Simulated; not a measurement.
Eigenvalues along a path: Ru (square monolayer)

```
CELL_PARAMETERS angstrom
2.37885 0.00000 0.00000
0.00000 2.37885 0.00000
0.00000 0.00000 16.00000
ATOMIC_POSITIONS crystal
Ru 0.00000 0.00000 0.50000
```

The layer was relaxed from a prototype, whose stability wasn't tested.

Level of theory: DFT with PBE, scalar-relativistic, in the program; a Γ-centred 14×14×1 k mesh, Fermi–Dirac smearing of 0.02 eV, no spin polarisation. LAPW: all electrons, basis error target 1 meV/atom.

Path points, in fractions of the reciprocal vectors: Γ (0.000, 0.000, 0.000), X (0.000, 0.500, 0.000), M (0.500, 0.500, 0.000). Levels in eV from the Fermi level; bands 13 to 18, counted from the lowest band of the run. The gap is zero.

```
# k(1/Å) point b13 b14 b15 b16 b17 b18
0.000 Γ -5.88 -5.84 -2.39 0.92 0.99 0.99
0.189 - -5.80 -5.54 -2.30 0.02 1.02 1.78
0.377 - -5.63 -4.63 -2.06 -0.99 1.09 1.76
0.566 - -5.37 -3.22 -2.00 -1.67 1.07 1.19
0.755 - -5.08 -2.89 -1.57 -1.09 0.37 1.30
0.943 - -4.80 -3.59 -0.78 -0.20 0.45 1.40
1.132 - -4.59 -4.02 -0.57 -0.36 1.48 1.96
1.321 X -4.52 -4.17 -0.70 -0.20 1.50 2.59
1.509 - -4.20 -4.12 -1.37 -0.14 1.16 3.26
1.698 - -3.95 -3.28 -2.63 0.04 0.35 4.52
1.887 - -3.89 -3.69 -1.90 -0.61 0.36 5.86
2.075 - -4.98 -3.39 -1.51 -0.44 1.02 7.16
2.264 - -5.80 -3.10 -2.21 0.32 2.51 8.40
2.453 - -6.32 -2.89 -2.65 0.61 4.13 9.44
2.641 M -6.49 -2.81 -2.81 0.70 4.85 9.90
2.908 - -6.15 -2.81 -2.66 0.53 3.59 8.11
3.175 - -5.18 -2.76 -2.22 0.02 1.30 5.05
3.442 - -3.84 -2.54 -1.54 -1.00 -0.72 2.21
3.709 - -3.19 -3.00 -2.06 -1.33 -0.71 0.52
3.975 - -4.54 -4.33 -1.77 -1.27 0.12 1.06
4.242 - -5.51 -5.46 -2.22 -0.24 0.75 2.08
4.509 Γ -5.88 -5.84 -2.39 0.92 0.99 0.99
```

Timing: the run behind this needed 66 s (wall time) on 2 threads of Intel Xeon at 2.5 GHz (Skylake/Cascade Lake), with a peak memory of 0.59 GiB. The command was `dft run input.yaml --threads 2 --pin off --max-ram 4096MiB --backend cpu --events-out ev --progress --plain --runs-dir out`. The host was shared with other jobs. The program was a development build.
